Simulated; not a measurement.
F started in the widest void in α-quartz SiO2, 73 atoms, charge −1

All numbers come from an electronic-structure code (PAW, plane waves, no spin–orbit coupling) at the single k point (¼, ¼, ¼) without its symmetry partners. The atoms were relaxed with PBEsol in a fixed cell; other functionals are single points on those atoms unless said otherwise. The valence top and gap of the host come from its small cell on a dense mesh, with the band extrema sought between the mesh points, lined up by the mean potential, PBEsol gap 5.72 eV, HSE06 gap 7.67 eV. The charge correction uses an assumed dielectric constant of 4.5.

Relaxed structure:

```
Si O F
1.0
     9.90164    0.00000    0.00000
    -4.95082    8.57507    0.00000
     0.00000    0.00000   10.88588
Si O F
24 48 1
Cartesian
  -2.6679 8.5493 1.8423
  -2.5628 8.5431 7.2829
  -0.1383 4.2078 1.8395
  -0.1294 4.3404 7.2251
  2.3442 8.5205 1.7439
  7.2221 0.0495 7.3176
  4.7547 4.3133 1.8522
  4.9595 4.2707 7.2635
  8.7616 1.8835 3.6263
  -1.1874 2.1300 9.0735
  6.0381 6.4007 3.7309
  -3.5578 6.2298 9.0862
  3.7536 2.0247 3.6378
  3.8292 2.0396 9.0549
  1.2845 6.3178 3.5115
  1.2968 6.3379 9.1051
  1.3293 2.2761 10.8415
  1.2975 2.1884 5.4700
  -1.1366 6.4906 0.0911
  -1.1999 6.6099 5.3578
  6.2868 2.3184 0.0315
  6.2695 2.2279 5.4255
  3.8050 6.5337 10.8307
  3.4659 6.5022 5.5626
  1.4113 1.1111 1.0798
  1.3985 1.0781 6.6459
  -1.1267 5.3343 1.2283
  -1.0221 5.4646 6.4918
  6.3933 1.1495 1.1450
  6.2349 1.1307 6.6118
  3.8184 5.4042 1.1067
  4.1760 5.4999 6.6738
  3.2180 0.6433 2.9887
  3.2934 0.6316 8.4593
  0.7991 4.8527 2.9867
  0.7516 4.9726 8.4306
  8.2182 0.5189 2.9510
  8.1513 0.7596 8.4500
  5.6326 4.9821 3.0243
  5.9028 4.7909 8.4912
  2.7581 2.4913 4.8299
  2.7813 2.5649 10.1836
  0.1422 6.8981 4.5097
  0.3449 6.7197 10.3730
  7.7459 2.3840 4.7821
  7.7435 2.6302 10.2802
  4.9925 6.8821 4.8238
  5.2863 6.7423 10.2091
  0.3233 1.6543 4.2826
  0.2918 1.8333 9.6766
  -2.3803 6.1484 4.3592
  -2.1089 6.0230 9.7712
  5.2356 1.7963 4.2476
  5.2700 1.8140 9.7581
  2.7977 6.2097 4.0442
  2.7975 6.0542 9.6558
  -1.0426 3.0223 2.4691
  -1.1368 3.2698 7.9269
  -3.6838 7.4912 2.5111
  -3.4487 7.3508 7.9219
  3.7985 3.1568 2.4742
  3.9636 3.1233 7.8615
  1.3299 7.3723 2.2596
  1.2854 7.6173 8.1225
  0.8128 3.6401 0.6540
  0.7378 3.5473 6.1175
  -1.6857 7.8621 0.7476
  -1.5899 7.9954 6.1115
  5.7474 3.6685 0.7369
  5.8745 3.6458 6.0779
  3.3157 7.9461 0.5733
  3.2543 8.0249 6.1965
  1.9642 5.9629 6.2095
```

Chemical potentials μ are those of reference phases of the elements at zero temperature by the same functional (the usual solids, diamond for C, grey Sn, and the molecules H2, N2, O2, F2, Cl2, Br2 and S8).

| functional | E(defect) − E(host) − Σ nμ + q·E_VBM (eV) | monopole (eV) | alignment (eV) | formation energy at E_F = VBM (eV) | moment (μB) | wall time, shared host |
| --- | --- | --- | --- | --- | --- | --- |
| PBEsol | 1.34 | 0.47 | -0.12 | 1.69 | 0 (no spin) | 3.1 min on 7 threads of Neoverse-V2 (relaxation) |
| HSE06 | 2.66 | 0.47 | -0.12 | 3.01 | 0 (no spin) | 4.1 min on 7 threads of Neoverse-V2 |

HSE06 one-electron levels near the gap (the ten most localised at most), from the host's valence top, not corrected for the charge's images:

| level (eV) | spin | filling | atoms sharing it | element of the atom with most weight |
| --- | --- | --- | --- | --- |
| -0.27 | both | 2.00 | 29.6 | spread |
| -0.22 | both | 2.00 | 27.9 | spread |
| -0.20 | both | 2.00 | 29.2 | spread |
| -0.15 | both | 2.00 | 35.3 | spread |
| -0.12 | both | 2.00 | 27.9 | spread |
| -0.01 | both | 2.00 | 11.1 | F |
| 0.11 | both | 2.00 | 10.2 | F |
| 0.16 | both | 2.00 | 7.6 | O |
| 0.39 | both | 2.00 | 6.0 | O |
| 0.85 | both | 2.00 | 4.1 | O |

All elements are taken at their own reference at once; growth conditions shift these energies, within the limits that competing phases set.

One k point and a cell of this size can leave errors of several tenths of an eV in such numbers.
